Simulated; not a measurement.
**(10,0) C nanotube: bands by functional and under strain**

Aim: is the (10,0) C nanotube a metal or a semiconductor?

Program: an electronic-structure code. Level of theory: DFT PBE, plane waves, PAW; relaxation of a wire's period, in the first sound run; inputs show where later runs differ. Results are calculated unless marked as measured.

Report form: the programs' logs are mostly left out.

### Step 1. The starting structure

The cell holds 40 atoms: 40 C. Cell: a = 14.629 Å, b = 14.629 Å, c = 4.260 Å, α = 90.0°, β = 90.0°, γ = 90.0°. Vacuum lies along a and b. The structure's axis is c.

### Step 2. The relaxed wire

Band widths follow the bond lengths, so the wire is relaxed first. The atoms and the third cell vector are free; the box across stays fixed as vacuum. A Fermi-Dirac smearing is set since the result may be a metal. The pressure printed is a third of the stress's trace over the whole box, vacuum included; only the stress along the axis is relaxed.

File input.yaml:

```yaml
crystal:
  lattice:
    - [14.629, 0.0, 0.0]
    - [0.0, 14.629, 0.0]
    - [0.0, 0.0, 4.26]
  atoms:
    - { symbol: C, position: [0.232415066, 0.499995568, 0.0] }
    - { symbol: C, position: [0.283518394, 0.65727544, 0.0] }
    - { symbol: C, position: [0.283518394, 0.342715695, 0.0] }
    - { symbol: C, position: [0.417308645, 0.754479747, 0.0] }
    - { symbol: C, position: [0.417308645, 0.245511388, 0.0] }
    - { symbol: C, position: [0.58268249, 0.754479747, 0.0] }
    - { symbol: C, position: [0.58268249, 0.245511388, 0.0] }
    - { symbol: C, position: [0.716472741, 0.65727544, 0.0] }
[... 28 atom lines left out ...]
    - { symbol: C, position: [0.65727544, 0.716472741, 0.833333333] }
    - { symbol: C, position: [0.65727544, 0.283518394, 0.833333333] }
    - { symbol: C, position: [0.754479747, 0.58268249, 0.833333333] }
    - { symbol: C, position: [0.754479747, 0.417308645, 0.833333333] }
kpoints:
  mp_grid: { grid: [1, 1, 19] }
scf:
  occupations: { method: fermi_dirac, width: 0.05 }
hamiltonian:
  xc: pbe
relax:
  cell: { fix: [a, b, alpha, beta, gamma] }
  max_steps: 60
```

Launch:

```
$ dft run input.yaml --threads 4 --pin off --max-ram 16384MiB --backend cpu --events-out ev --progress --plain --runs-dir out
```

The job ended after 1.9 min (4 threads of Arm Neoverse V1, shared host; peak memory 3 GiB; 7.4 min of CPU time).

Step by step:

```csv
step,energy less that of the first step (eV),largest force component (eV/Å),pressure (GPa),volume (Å³)
1,0.0000,0.2160,2.20,911.67
2,-0.1445,0.1448,0.70,913.09
3,-0.1612,0.0514,0.01,914.29
4,-0.1617,0.0007,-0.01,914.32
5*,-0.1648,0.0010,0.00,914.32
```

Relaxation steps marked * repeat the geometry before them on a plane-wave basis chosen anew for their cell, so energy and pressure can jump there.

The run keeps the 16 symmetry operations that it works with, so distortions that break them were not tested.

```csv
cell as run,before,after,change
c (Å),4.260,4.272,+0.3 %
```

The atoms that moved most (Å, along periodic axes as changes of fractional coordinates times the final cell, across vacuum about the mean position):

```
atom      dx      dy      dz  length
 C10   0.042   0.000   0.001   0.042
 C25   0.000   0.042   0.001   0.042
 C35   0.000   0.042  -0.001   0.042
 C20   0.042   0.000  -0.001   0.042
 C36   0.000  -0.042  -0.001   0.042
  C1  -0.042   0.000   0.001   0.042
 C26   0.000  -0.042   0.001   0.042
 C11  -0.042   0.000  -0.001   0.042
```

The relaxed structure:

```cif
data_structure
_symmetry_space_group_name_H-M 'P 1'
_symmetry_Int_Tables_number 1
_cell_length_a 14.6290
_cell_length_b 14.6290
_cell_length_c 4.2724
_cell_angle_alpha 90.000
_cell_angle_beta 90.000
_cell_angle_gamma 90.000
_cell_volume 914.32
loop_
_atom_site_label
_atom_site_type_symbol
_atom_site_fract_x
_atom_site_fract_y
_atom_site_fract_z
_atom_site_occupancy
C1 C 0.22952 0.50000 0.00025 1
C2 C 0.28117 0.65899 0.00025 1
C3 C 0.28117 0.34101 0.00025 1
C4 C 0.41642 0.75725 0.00025 1
C5 C 0.41642 0.24275 0.00025 1
C6 C 0.58358 0.75725 0.00025 1
C7 C 0.58358 0.24275 0.00025 1
C8 C 0.71883 0.65899 0.00025 1
C9 C 0.71883 0.34101 0.00025 1
C10 C 0.77048 0.50000 0.00025 1
C11 C 0.22952 0.50000 0.33309 1
C12 C 0.28117 0.65899 0.33309 1
C13 C 0.28117 0.34101 0.33309 1
C14 C 0.41642 0.75725 0.33308 1
C15 C 0.41642 0.24275 0.33308 1
C16 C 0.58358 0.75725 0.33308 1
C17 C 0.58358 0.24275 0.33308 1
C18 C 0.71883 0.65899 0.33309 1
C19 C 0.71883 0.34101 0.33309 1
C20 C 0.77048 0.50000 0.33309 1
C21 C 0.24275 0.58358 0.50025 1
C22 C 0.24275 0.41642 0.50025 1
C23 C 0.34101 0.71883 0.50025 1
C24 C 0.34101 0.28117 0.50025 1
C25 C 0.50000 0.77048 0.50025 1
C26 C 0.50000 0.22952 0.50025 1
C27 C 0.65899 0.71883 0.50025 1
C28 C 0.65899 0.28117 0.50025 1
C29 C 0.75725 0.58358 0.50025 1
C30 C 0.75725 0.41642 0.50025 1
C31 C 0.24275 0.58358 0.83308 1
C32 C 0.24275 0.41642 0.83308 1
C33 C 0.34101 0.71883 0.83309 1
C34 C 0.34101 0.28117 0.83309 1
C35 C 0.50000 0.77048 0.83309 1
C36 C 0.50000 0.22952 0.83309 1
C37 C 0.65899 0.71883 0.83309 1
C38 C 0.65899 0.28117 0.83309 1
C39 C 0.75725 0.58358 0.83308 1
C40 C 0.75725 0.41642 0.83308 1
```

This step gave:

| Item | Value |
| --- | --- |
| cell length along the wire | 4.272 Å |

The cell's length comes to 4.272 Å with spin left out.

### Step 3. The perfect wire

This step: DFT PBE, plane waves, PAW; bands of a perfect wire.

At the relaxed period the bands are computed along the axis; those that cross an energy going forward count the channels that a perfect wire would open there.

File input.yaml:

```yaml
crystal:
  lattice:
    - [14.629, 0.0, 0.0]
    - [0.0, 14.629, 0.0]
    - [0.0, 0.0, 4.272386393]
  atoms:
    - { symbol: C, position: [0.229515674, 0.5, 0.000245747] }
    - { symbol: C, position: [0.281174908, 0.658985832, 0.000247177] }
    - { symbol: C, position: [0.281174908, 0.341014168, 0.000247177] }
    - { symbol: C, position: [0.416415793, 0.75724534, 0.000248918] }
    - { symbol: C, position: [0.416415793, 0.24275466, 0.000248918] }
    - { symbol: C, position: [0.583584207, 0.75724534, 0.000248918] }
    - { symbol: C, position: [0.583584207, 0.24275466, 0.000248918] }
    - { symbol: C, position: [0.718825092, 0.658985832, 0.000247177] }
[... 28 atom lines left out ...]
    - { symbol: C, position: [0.658985832, 0.718825092, 0.833086157] }
    - { symbol: C, position: [0.658985832, 0.281174908, 0.833086157] }
    - { symbol: C, position: [0.75724534, 0.583584207, 0.833084415] }
    - { symbol: C, position: [0.75724534, 0.416415793, 0.833084415] }
kpoints:
  mp_grid: { grid: [1, 1, 19] }
  band_path: { path: ["Γ", Z], npoints: 50 }
scf:
  occupations: { method: fermi_dirac, width: 0.05 }
hamiltonian:
  xc: pbe
output:
  dos: { e_range: [-5, 4] }
  write_potential: true
  write_density: true
  volumetric_format: npy
  elf: true
```

Run time: 2.1 min. Hardware: 4 threads; peak memory 4.2 GiB.

This step gave:

```yaml
band_gap: 0.7629 eV
```

Electronic bands along the path, in eV, zero at the Fermi level; v1 is the highest filled band, c1 the lowest empty one:

```csv
point,v4,v3,v2,v1,c1,c2,c3,c4
Γ,-0.89,-0.88,-0.38,-0.38,0.38,0.38,0.62,0.80
halfway,-2.22,-2.22,-1.58,-1.57,1.54,1.55,2.19,2.19
Z,-2.83,-2.83,-2.15,-2.15,1.82,1.82,2.65,2.65
```

Electrostatic potential energy in the ca plane at fractional y = 0.230, with atoms of C within 0.2 Å of it. With pseudopotentials it is smooth inside the atoms' cores, unlike the true potential.

Ten even steps from '0' (-56 eV) to '9' (4 eV), each cell a mean:
```
99999999999999
99999999999999
99999999999999
99999999999999
99999999999999
99999999999999
99999999999999
99999988899889
78887788898887
02640048999851
24752247888753
78988400163003
78887521475224
02640037898851
24752258999863
89999888898888
99999998999899
99999999999999
99999999999999
99999999999999
99999999999999
99999999999999
99999999999999
99999999999999
```
Columns run along c (4.3 Å; values clipped at the 3rd and 97th percentile), rows up along a (14.6 Å). Atoms in or near the plane, at fractional coordinates: C at (0.00, 0.42), C at (0.00, 0.58), C at (0.33, 0.42), C at (0.33, 0.58), C at (0.50, 0.50), C at (0.83, 0.50).

Valence density in the ca plane at fractional y = 0.230, with atoms of C within 0.2 Å of it. It is the smooth field of the valence electrons, not physical close to the nuclei.

Ten even steps from '0' (0.0 e/Å³) to '9' (1.9 e/Å³), each cell a mean:
```
00000000000000
00000000000000
00000000000000
00000000000000
00000000000000
00000000000000
00000000000000
00000122211221
32123443212344
88778863101258
86567985322479
42113799988998
52124798766798
88778974111369
76566763111257
21112333222333
00000111111111
00000000000000
00000000000000
00000000000000
00000000000000
00000000000000
00000000000000
00000000000000
```
Columns run along c (4.3 Å), rows up along a (14.6 Å). Atoms in or near the plane, at fractional coordinates: C at (0.00, 0.42), C at (0.00, 0.58), C at (0.33, 0.42), C at (0.33, 0.58), C at (0.50, 0.50), C at (0.83, 0.50).

ELF in the ca plane at fractional y = 0.230, with atoms of C within 0.2 Å of it. It is the smooth field of the valence electrons, not physical close to the nuclei.

Values, 24 rows by 14 columns, each cell a mean:
```
0.00 0.00 0.00 0.00 0.00 0.00 0.00 0.00 0.00 0.00 0.00 0.00 0.00 0.00
0.00 0.00 0.00 0.00 0.00 0.00 0.00 0.00 0.00 0.00 0.00 0.00 0.00 0.00
0.00 0.00 0.00 0.00 0.00 0.00 0.00 0.00 0.00 0.00 0.00 0.00 0.00 0.00
0.01 0.01 0.01 0.01 0.01 0.01 0.01 0.00 0.00 0.00 0.00 0.00 0.01 0.01
0.05 0.04 0.03 0.03 0.05 0.05 0.05 0.02 0.01 0.01 0.01 0.02 0.04 0.05
0.12 0.06 0.03 0.05 0.10 0.17 0.20 0.15 0.10 0.07 0.09 0.14 0.19 0.19
0.23 0.07 0.02 0.04 0.17 0.39 0.50 0.48 0.43 0.40 0.42 0.47 0.50 0.44
0.40 0.14 0.04 0.08 0.31 0.59 0.68 0.66 0.65 0.67 0.66 0.65 0.68 0.64
0.67 0.46 0.38 0.42 0.60 0.82 0.85 0.70 0.50 0.40 0.45 0.64 0.83 0.85
0.29 0.61 0.87 0.74 0.35 0.39 0.63 0.53 0.22 0.06 0.14 0.44 0.65 0.49
0.54 0.57 0.70 0.63 0.51 0.71 0.84 0.69 0.40 0.28 0.34 0.60 0.83 0.78
0.58 0.26 0.11 0.19 0.49 0.68 0.49 0.25 0.57 0.87 0.71 0.29 0.39 0.66
0.67 0.38 0.25 0.32 0.58 0.80 0.73 0.47 0.57 0.74 0.64 0.46 0.65 0.81
0.34 0.59 0.84 0.71 0.36 0.48 0.71 0.60 0.28 0.12 0.20 0.51 0.72 0.58
0.48 0.62 0.78 0.69 0.49 0.59 0.75 0.60 0.29 0.12 0.21 0.51 0.74 0.66
0.61 0.33 0.20 0.27 0.52 0.77 0.81 0.69 0.58 0.55 0.56 0.65 0.79 0.81
0.32 0.10 0.02 0.06 0.25 0.52 0.63 0.63 0.63 0.63 0.63 0.63 0.63 0.58
0.19 0.07 0.02 0.05 0.15 0.32 0.40 0.37 0.30 0.26 0.29 0.35 0.40 0.36
0.09 0.06 0.04 0.05 0.08 0.12 0.13 0.09 0.05 0.03 0.04 0.07 0.12 0.13
0.03 0.03 0.02 0.03 0.03 0.04 0.03 0.01 0.00 0.00 0.00 0.01 0.02 0.03
0.01 0.01 0.01 0.01 0.01 0.01 0.00 0.00 0.00 0.00 0.00 0.00 0.00 0.01
0.00 0.00 0.00 0.00 0.00 0.00 0.00 0.00 0.00 0.00 0.00 0.00 0.00 0.00
0.00 0.00 0.00 0.00 0.00 0.00 0.00 0.00 0.00 0.00 0.00 0.00 0.00 0.00
0.00 0.00 0.00 0.00 0.00 0.00 0.00 0.00 0.00 0.00 0.00 0.00 0.00 0.00
```
Columns run along c (4.3 Å), rows up along a (14.6 Å). Atoms in or near the plane, at fractional coordinates: C at (0.00, 0.42), C at (0.00, 0.58), C at (0.33, 0.42), C at (0.33, 0.58), C at (0.50, 0.50), C at (0.83, 0.50).

The gap is 0.763 eV, with spin left out.

### Step 4. Levels at the same atoms, k-mesh 1×1×15

This step: DFT LDA, plane waves, PAW; bands of a perfect wire at the PBE geometry.

The atoms stay at the PBE geometry and the functional changes. At fixed atoms LDA and the gradient-corrected functionals usually give like bands; this run checks that. Against the first PBE run of this kind, the mesh along the wire has 15 points against 19.

Edit input.yaml of step 3 so:

```diff
@@ -47,3 +47,3 @@
 kpoints:
-  mp_grid: { grid: [1, 1, 19] }
+  mp_grid: { grid: [1, 1, 15] }
   band_path: { path: ["Γ", Z], npoints: 50 }
@@ -52,8 +52,2 @@
 hamiltonian:
-  xc: pbe
-output:
-  dos: { e_range: [-5, 4] }
-  write_potential: true
-  write_density: true
-  volumetric_format: npy
-  elf: true
+  xc: lda
```

Run time: 1.9 min. Hardware: 4 threads; peak memory 3.9 GiB.

This step gave:

```
energy at zero smearing : -9713.1198 eV
band gap                : 0.7538 eV
```

Electronic bands along the path, in eV, zero at the Fermi level; v1 is the highest filled band, c1 the lowest empty one:

```csv
point,v4,v3,v2,v1,c1,c2,c3,c4
Γ,-0.89,-0.88,-0.38,-0.38,0.38,0.38,0.60,0.78
halfway,-2.22,-2.22,-1.57,-1.57,1.52,1.53,2.17,2.17
Z,-2.83,-2.83,-2.14,-2.14,1.78,1.78,2.62,2.62
```

The gap is 0.754 eV, against 0.763 eV under PBE at the relaxed period.

### Step 5. Levels at the same atoms, k-mesh 1×1×15 (run 2)

This step: DFT PBEsol, plane waves, PAW; bands of a perfect wire at the PBE geometry.

Edit input.yaml of step 4 so:

```diff
@@ -52,2 +52,2 @@
 hamiltonian:
-  xc: lda
+  xc: pbesol
```

Elapsed: 1.9 min, on 4 threads; peak memory 3.9 GiB; 7.4 min of CPU time.

The electronic bands at the labelled points (eV, zero at the Fermi level; v1 is the highest filled band, c1 the lowest empty one):

```csv
point,v4,v3,v2,v1,c1,c2,c3,c4
Γ,-0.89,-0.88,-0.38,-0.38,0.38,0.38,0.60,0.79
halfway,-2.23,-2.23,-1.58,-1.57,1.54,1.54,2.19,2.19
Z,-2.84,-2.84,-2.15,-2.15,1.80,1.80,2.64,2.64
```

The gap is 0.765 eV, against 0.763 eV under PBE at the relaxed period.

### Step 6. Levels at the same atoms, cutoff 500 eV, k-mesh 1×1×15

This step: DFT r2SCAN, plane waves, PAW; bands of a perfect wire at the PBE geometry.

The atoms stay at the PBE geometry and the functional changes. r2SCAN also reads the kinetic-energy density; it often gives larger moments and wider gaps than PBE, at a higher cost. Against the first PBE run of this kind, the cutoff is 500 eV against 420 and the mesh along the wire has 15 points against 19.

Edit input.yaml of step 5 so:

```diff
@@ -52,2 +52,2 @@
 hamiltonian:
-  xc: pbesol
+  xc: r2scan
```

Elapsed: 3 min, on 4 threads; peak memory 5.9 GiB; 12 min of CPU time.

The gap is 0.819 eV, against 0.763 eV under PBE at the relaxed period.

### Step 7. Side by side

Times are for 4 threads of Arm Neoverse V1, shared host. The runs compared:

```
no.   level  band gap (eV)     time  memory (GiB)
  1     LDA         0.7538  1.9 min           3.9
  2  PBEsol         0.7648  1.9 min           3.9
  3  r2SCAN         0.8190    3 min           5.9
```

### Step 8. Strain along the wire, period over the relaxed period 1.06, k-mesh 1×1×14

This step: DFT PBE, plane waves, PAW; relaxation at a fixed period.

The period is set to 1.06 times the relaxed one and the atoms relax within it: strain changes bond lengths and angles, which shifts the bands against each other. Against the first PBE run of this kind, the mesh along the wire has 14 points against 19.

The cell differs from the one that the last finished run ended in (c 4.272 → 4.529 Å).

Edit input.yaml of step 6 so:

```diff
@@ -4,3 +4,3 @@
     - [0.0, 14.629, 0.0]
-    - [0.0, 0.0, 4.272386393]
+    - [0.0, 0.0, 4.5287295766]
   atoms:
@@ -47,3 +47,3 @@
 kpoints:
-  mp_grid: { grid: [1, 1, 15] }
+  mp_grid: { grid: [1, 1, 14] }
   band_path: { path: ["Γ", Z], npoints: 50 }
@@ -52,2 +52,7 @@
 hamiltonian:
-  xc: r2scan
+  xc: pbe
+relax:
+  max_steps: 40
+  f_tol: 0.02
+output:
+  stress: true
```

Wall time 2.6 min (4 threads); peak memory 4.2 GiB.

Relaxation path:

```
step  energy less that of the first step (eV)  largest force component (eV/Å)
   1                                   0.0000                          0.2679
   2                                  -0.0993                          0.0961
   3                                  -0.1026                          0.0317
   4                                  -0.1029                          0.0003
```

The run keeps the 16 symmetry operations that it works with, so distortions that break them were not tested.

The atoms that moved most (Å):

| atom | dx | dy | dz | length |
| --- | --- | --- | --- | --- |
| C18 | -0.028 | -0.020 | -0.004 | 0.035 |
| C37 | -0.020 | -0.028 | -0.004 | 0.035 |
| C12 | 0.028 | -0.020 | -0.004 | 0.035 |
| C38 | -0.020 | 0.028 | -0.004 | 0.035 |
| C19 | -0.028 | 0.020 | -0.004 | 0.035 |
| C33 | 0.020 | -0.028 | -0.004 | 0.035 |
| C13 | 0.028 | 0.020 | -0.004 | 0.035 |
| C34 | 0.020 | 0.028 | -0.004 | 0.035 |

Final coordinates:

```
C
1.0
    14.62900    0.00000    0.00000
     0.00000   14.62900    0.00000
     0.00000    0.00000    4.52873
C
40
Direct
  0.23188 0.50000 0.00119
  0.28309 0.65759 0.00119
  0.28309 0.34241 0.00119
  0.41715 0.75500 0.00119
  0.41715 0.24500 0.00119
  0.58285 0.75500 0.00119
  0.58285 0.24500 0.00119
  0.71691 0.65759 0.00119
  0.71691 0.34241 0.00119
  0.76812 0.50000 0.00119
  0.23188 0.50000 0.33215
  0.28309 0.65759 0.33215
  0.28309 0.34241 0.33215
  0.41715 0.75500 0.33214
  0.41715 0.24500 0.33214
  0.58285 0.75500 0.33214
  0.58285 0.24500 0.33214
  0.71691 0.65759 0.33215
  0.71691 0.34241 0.33215
  0.76812 0.50000 0.33215
  0.24500 0.58285 0.50119
  0.24500 0.41715 0.50119
  0.34241 0.71691 0.50119
  0.34241 0.28309 0.50119
  0.50000 0.76812 0.50119
  0.50000 0.23188 0.50119
  0.65759 0.71691 0.50119
  0.65759 0.28309 0.50119
  0.75500 0.58285 0.50119
  0.75500 0.41715 0.50119
  0.24500 0.58285 0.83214
  0.24500 0.41715 0.83214
  0.34241 0.71691 0.83215
  0.34241 0.28309 0.83215
  0.50000 0.76812 0.83215
  0.50000 0.23188 0.83215
  0.65759 0.71691 0.83215
  0.65759 0.28309 0.83215
  0.75500 0.58285 0.83214
  0.75500 0.41715 0.83214
```

This step gave:

| Quantity | Value |
| --- | --- |
| band gap | 1.139 eV |

Electronic bands along the path, in eV, zero at the Fermi level; v1 is the highest filled band, c1 the lowest empty one:

```
  point     v4     v3     v2     v1    c1    c2    c3    c4
      Γ  -0.85  -0.85  -0.56  -0.56  0.58  0.58  0.58  0.66
halfway  -2.01  -2.01  -1.41  -1.41  1.36  1.36  2.06  2.06
      Z  -2.60  -2.60  -1.86  -1.86  1.66  1.66  2.51  2.51
```

The gap is 1.14 eV, against 0.763 eV under PBE at the relaxed period.

### Step 9. At a strained period, period over the relaxed period 0.97, k-mesh 1×1×15

The period is set to 0.97 times the relaxed one and the atoms relax within it: strain changes bond lengths and angles, which shifts the bands against each other. Against the first PBE run of this kind, the mesh along the wire has 15 points against 19.

The cell differs from the one that the last finished run ended in (c 4.529 → 4.144 Å).

Edit input.yaml of step 8 so:

```diff
@@ -4,3 +4,3 @@
     - [0.0, 14.629, 0.0]
-    - [0.0, 0.0, 4.5287295766]
+    - [0.0, 0.0, 4.1442148012]
   atoms:
@@ -47,3 +47,3 @@
 kpoints:
-  mp_grid: { grid: [1, 1, 14] }
+  mp_grid: { grid: [1, 1, 15] }
   band_path: { path: ["Γ", Z], npoints: 50 }
```

Run time: 2.4 min. Hardware: 4 threads; peak memory 3.9 GiB; 9.4 min of CPU time.

(Part 1 of 2 ends here.)

[Logs are printed without paths, hosts, clocks, repeated set-up lines and the standing remarks that a program may print on its own settings, such as how far it seeks lower states.]

[Hosts, paths, dates, database ids (printed as entryN), source tags and the programs' standing remarks are cut or masked in the printed files.]
